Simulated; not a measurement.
An input (plane waves, PAW) for MoP (zincblende structure) that has something wrong with it:

```yaml
crystal:
  lattice:
    - [0.0, 2.7019941024, 2.7019941024]
    - [2.7019941024, 0.0, 2.7019941024]
    - [2.7019941024, 2.7019941024, 0.0]
  atoms:
    - { symbol: Mo, position: [0.0, 0.0, 0.0] }
    - { symbol: P, position: [0.25, 0.25, 0.25] }
basis:
  ecutwfc: 420
  ecutrho_ratio: 4
kpoints:
  mp_grid: { grid: [12, 12, 12] }
hamiltonian:
  xc: b3-lyp
scf:
  occupations: { method: gaussian, width: 0.05 }
  max_iter: 50
output:
  forces: true
  stress: true
```

Launched as:
```sh
dft run input.yaml --threads 2 --pin off --max-ram 2662MiB --backend cpu --events-out ev --progress --plain --runs-dir out
```

Q: What is wrong with it?

A: An unknown functional. Against the sound input: hamiltonian.xc: "pbe" → "b3-lyp" (the cap on iterations is only a precaution).

What the program printed:

```
Error: YAML parse error: error: line 15 column 7: hamiltonian.xc: unknown variant `b3-lyp`, expected one of `lda`, `lda-pw`, `pw92`, `pbe`, `pbesol`, `rpbe`, `revpbe`, `blyp`, `pbe0`, `revpbe0`, `b3lyp`, `b3lyp5`, `hse06`, `wpbeh`, `hiss`, `lc_wpbe`, `cam_b3lyp`, `hf`, `r2scan`, `r2scanh`, `r2scan0`, `r2scan50`
  --> <input>:15:7
   |
```

The input was refused before any iteration. Cost: 0.02 s on 2 threads of Arm Neoverse V2, with other jobs on the host, peak memory 0.021 GiB. The run before the change (PBE, 420 eV, 12×12×12 mesh) gave:

| run | P (GPa) | gap on the mesh (eV) | cell moment (μB) | largest force component (eV/Å) |
| --- | --- | --- | --- | --- |
| sound | 0.0 | metal | – | 0.000 |

The start was a prototype's sites filled with these elements. The Crystallography Open Database lists the compound in space group P-6m2, so this is a trial structure.

Of that run: The cell is a metal with an odd number of electrons, and spin polarisation wasn't tried.
